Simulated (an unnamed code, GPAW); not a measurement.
HfSO: PBE in single-zeta orbitals, run from Python

These are simulated results from GPAW 26.7.0, not measurements. The cell was built from a prototype and was relaxed with r2SCAN in plane waves (unnamed code). It may be hypothetical. It is a single sheet, repeated along a and b, with vacuum along c. All runs are without spin polarisation.

The sheet's in-plane cell has a = 3.403 Å, b = 3.403 Å (γ = 120.0°), and its outermost atoms lie 2.41 Å apart along the normal. Around Hf lie 3 O at 2.14 Å and 3 S at 2.52 Å; around O lie 3 Hf at 2.14 Å; around S lie 3 Hf at 2.52 Å.

The basis is minimal: single zeta, one radial function for each shell that the log's basis lists. It describes the filled bands fairly and the empty ones poorly.

Input script:

```python
import json
from ase import Atoms
from gpaw import GPAW, PW, FermiDirac

atoms = Atoms(['Hf', 'O', 'S'],
              cell=[[3.40334144, 0.0, 0.0], [-1.70167072, 2.94738015, 0.0], [0.0, 0.0, 29.85313852]],
              scaled_positions=[[0.0, 0.0, 0.309675587], [0.333333333, 0.666666667, 0.33771101], [0.666666667, 0.333333333, 0.257040922]],
              pbc=True)
calc = GPAW(mode='lcao', basis='sz(dzp)', h=0.2, xc='PBE', kpts={'size': (6, 6, 1), 'gamma': True},
            occupations=FermiDirac(0.02), maxiter=100, legacy_gpaw=True, txt='gpaw.txt')
atoms.calc = calc
res = {'energy': atoms.get_potential_energy(force_consistent=True)}
res['electrons'] = calc.get_number_of_electrons()
res['k'] = calc.get_ibz_k_points().tolist()
res['levels'] = [calc.get_eigenvalues(kpt=i).tolist() for i in range(len(res['k']))]
points = [[0.0, 0.0, 0.0], [0.5, 0.0, 0.0], [0.333333, 0.333333, 0.0], [0.0, 0.5, 0.0]]
bands = calc.fixed_density(kpts=points, symmetry='off', txt='bands.txt')
res['points'] = [bands.get_eigenvalues(kpt=i).tolist() for i in range(len(points))]
json.dump(res, open('results.json', 'w'))
print('free energy (eV):', round(res['energy'], 5))
```

Command: `python run.py`.

The log gpaw.txt, trimmed of paths, versions and times, then the last line on the terminal. An iter line gives the energy in eV and the logarithms of the changes of orbitals (plane waves alone) and density (c: converged):

```
___ ___ ___ _ _ _
 |   |   |_  | | | |

 | | | | | . | | | |

 |__ |  _|___|_____|  26.7.0
 |___|_|

Input parameters:
  basis: sz(dzp)
  h: 0.2
  kpts: {gamma: True,
         size: (6, 6, 1)}
  maxiter: 100
  mode: lcao
  occupations: {fixmagmom: False,
                name: fermi-dirac,
                width: 0.02}
  xc: PBE

System changes: positions, numbers, cell, pbc, initial_charges, initial_magmoms

Initialize ...

species:
  Hf:
    name:    Hafnium
    Z:       72.0
    valence: 12
    core:    60
    charge:  0.0  # [|e|]
    compensation charges:
      type: gauss
      rc: 0.41  # [Å]
      lmax: 2
    cutoffs:
      filter: 2.36  # [Å]
      core: 4.02  # [Å]
    projectors
    | kind |    occ | energy [eV] | rcut [Å] |

    |------|--------|-------------|----------|

    |   5s |  2.000 |     -66.831 |    1.397 |

    |   6s |  2.000 |      -5.097 |    1.397 |

    |   5p |  6.000 |     -35.599 |    1.307 |

    |   6p |  0.000 |      -1.401 |    1.307 |

    |   5d |  2.000 |      -2.699 |    1.334 |

    |    d |        |      24.513 |    1.334 |

    LCAO basis set for Hf:
      Name: sz(dzp)
      Number of radial functions: 5
      Number of spherical harmonics: 13
        l=0, rc=3.5625 Bohr: 5s-sz confined orbital
        l=0, rc=9.5469 Bohr: 6s-sz confined orbital
        l=1, rc=4.3125 Bohr: 5p-sz confined orbital
        l=1, rc=13.4375 Bohr: 6p-sz confined orbital
        l=2, rc=8.5000 Bohr: 5d-sz confined orbital
      Number of RI-basis functions 0

  O:
    name:    Oxygen
    Z:       8.0
    valence: 6
    core:    2
    charge:  0.0  # [|e|]
    compensation charges:
      type: gauss
      rc: 0.21  # [Å]
      lmax: 2
    cutoffs:
      filter: 1.17  # [Å]
      core: 0.83  # [Å]
    projectors
    | kind |    occ | energy [eV] | rcut [Å] |

    |------|--------|-------------|----------|

    |   2s |  2.000 |     -23.961 |    0.688 |

    |   2p |  4.000 |      -9.029 |    0.598 |

    |    s |        |       3.251 |    0.688 |

    |    p |        |      18.182 |    0.598 |

    |    d |        |       0.000 |    0.619 |

    LCAO basis set for O:
      Name: sz(dzp)
      Number of radial functions: 2
      Number of spherical harmonics: 4
        l=0, rc=4.3438 Bohr: 2s-sz confined orbital
        l=1, rc=5.3906 Bohr: 2p-sz confined orbital
      Number of RI-basis functions 0

  S:
    name:    Sulfur
    Z:       16.0
    valence: 6
    core:    10
    charge:  0.0  # [|e|]
    compensation charges:
      type: gauss
      rc: 0.24  # [Å]
      lmax: 2
    cutoffs:
      filter: 1.77  # [Å]
      core: 1.66  # [Å]
    projectors
    | kind |    occ | energy [eV] | rcut [Å] |

    |------|--------|-------------|----------|

    |   3s |  2.000 |     -17.254 |    0.974 |

    |   3p |  4.000 |      -7.008 |    0.979 |

    |    s |        |       9.957 |    0.974 |

    |    p |        |      20.203 |    0.979 |

    |    d |        |       0.000 |    0.900 |

    LCAO basis set for S:
      Name: sz(dzp)
      Number of radial functions: 2
      Number of spherical harmonics: 4
        l=0, rc=5.5156 Bohr: 3s-sz confined orbital
        l=1, rc=6.9375 Bohr: 3p-sz confined orbital
      Number of RI-basis functions 0

Reference energy: -422784.587474  # eV

Spin-paired calculation

Convergence criteria:
 Maximum [total energy] change in last 3 cyles: 0.0005 eV / valence electron
 Maximum integral of absolute [dens]ity change: 0.0001 electrons / valence electron
 Maximum integral of absolute [eigenst]ate change: 4e-08 eV^2 / valence electron
 Maximum number of scf [iter]ations: 100
 (Square brackets indicate name in SCF output, whereas a 'c' in
 the SCF output indicates the quantity has converged.)

Symmetries present (total): 2

  ( 1  0  0)  (-1  0  0)
  ( 0  1  0)  ( 1  1  0)
  ( 0  0  1)  ( 0  0  1)

36 k-points: 6 x 6 x 1 Monkhorst-Pack grid + [1/12,1/12,0.000000]
13 k-points in the irreducible part of the Brillouin zone
       k-points in crystal coordinates                weights
   0:     0.00000000    0.00000000    0.00000000          1/36
   1:     0.00000000    0.16666667    0.00000000          2/36
   2:     0.00000000    0.33333333    0.00000000          2/36
   3:     0.00000000    0.50000000    0.00000000          1/36
   4:     0.16666667    0.00000000    0.00000000          4/36
   5:     0.16666667    0.16666667    0.00000000          4/36
   6:     0.16666667    0.50000000    0.00000000          4/36
   7:     0.33333333   -0.16666667    0.00000000          2/36
   8:     0.33333333    0.00000000    0.00000000          4/36
   9:     0.33333333    0.33333333    0.00000000          2/36
          ...
  12:     0.50000000    0.50000000    0.00000000          2/36

Wave functions: LCAO
  Diagonalizer: Serial LAPACK
  Atomic Correction: dense with blas
  Data-type: complex

Occupation numbers: Fermi-Dirac:
  width: 0.0200  # eV

Eigensolver
   LCAO using direct dense diagonalizer

Densities:
  Coarse grid: 16*16*148 grid
  Fine grid: 32*32*296 grid
  Total Charge: 0.000000

Density mixing:
  Method: separate
  Backend: msr1
  Linear mixing parameter: 0.05
  old densities: 10
  Width of damping distribution: 1.1
  Damping of long wavelength oscillations: 20

Hamiltonian:
  XC and Coulomb potentials evaluated on a 32*32*296 grid
  Using the PBE Exchange-Correlation functional
  Interpolation: tri-quintic (5. degree polynomial)
  Poisson solver: FastPoissonSolver using
    Stencil: 8*3+1=25 point O(h^6) finite-difference Laplacian
    FFT axes: [np.int64(0), np.int64(1), np.int64(2)]
    FST axes: []

XC parameters: PBE with 2 nearest neighbor stencil

Total number of cores used: 1

Number of atoms: 3
Number of atomic orbitals: 21
Number of bands in calculation: 19
Number of valence electrons: 24
Bands to converge: occupied
Positions:
   0 Hf     0.000000    0.000000    9.244788    ( 0.0000,  0.0000,  0.0000)
   1 O     -0.000000    1.964920   10.081734    ( 0.0000,  0.0000,  0.0000)
   2 S      1.701671    0.982460    7.673478    ( 0.0000,  0.0000,  0.0000)

Unit cell:
           periodic     x           y           z      points  spacing
  1. axis:    yes    3.403341    0.000000    0.000000    16     0.1842
  2. axis:    yes   -1.701671    2.947380    0.000000    16     0.1842
  3. axis:    yes    0.000000    0.000000   29.853139   148     0.2017

  Lengths:   3.403341   3.403341  29.853139
  Angles:   90.000000  90.000000 120.000000

Effective grid spacing dv^(1/3) = 0.1992

iter:   1   -22.731896        c
iter:   2   -22.208722        c -1.03
iter:   3   -20.955790        c -1.09
iter:   4   -20.941759        c -1.65
iter:   5   -20.972511        c -1.78
iter:   6   -20.922886        c -1.86
iter:   7   -20.922356        c -2.82
iter:   8   -20.922148c       c -2.92
iter:   9   -20.922140c       c -3.82
iter:  10   -20.922140c       c -4.43c

Converged after 10 iterations.

Energy contributions relative to reference atoms: (reference = -422784.587474)

Kinetic:        +16.667836
Potential:      -18.550756
External:        +0.000000
XC:             -19.648109
Entropy (-ST):   -0.000000
Local:           +0.608890
SIC:             +0.000000
--------------------------
Free energy:    -20.922140
Extrapolated:   -20.922140

Showing only first 2 kpts
 Kpt  Band  Eigenvalues  Occupancy
  0    10     -4.44395    2.00000
  0    11     -4.43918    2.00000
  0    12     -2.18266    0.00000
  0    13     -2.18163    0.00000

  1    10     -5.46582    2.00000
  1    11     -5.09859    2.00000
  1    12     -2.20835    0.00000
  1    13     -1.42045    0.00000

Fermi level: -2.81372

Gap: 2.098 eV
Transition (v -> c):
  (s=0, k=0, n=11, [0.00, 0.00, 0.00]) -> (s=0, k=8, n=12, [0.33, 0.00, 0.00])
Direct/indirect transitions are different
Direct gap: 2.257 eV
Transition at: (s=0, k=0, n=11, [0.00, 0.00, 0.00])

free energy (eV): -20.92214
```

The gap in the log is over the mesh alone; results.json adds the listed points. PBE in single-zeta orbitals gives a gap of 2.10 eV. On the same cell, plane-wave PBE (unnamed code, 12×12×1 k points and the special points) gives a gap of 2.02 eV and r2SCAN a gap of 2.38 eV; on shared hosts these took about 30 and 77 core-seconds on the 3-atom cell. Spin-orbit coupling, left out in all these runs, can cut or reorder the gap by tenths of an eV, up to about 1 eV with Pb or Bi.

Spin-orbit coupling is left out, which matters wherever the heavy atoms make up the band edges.
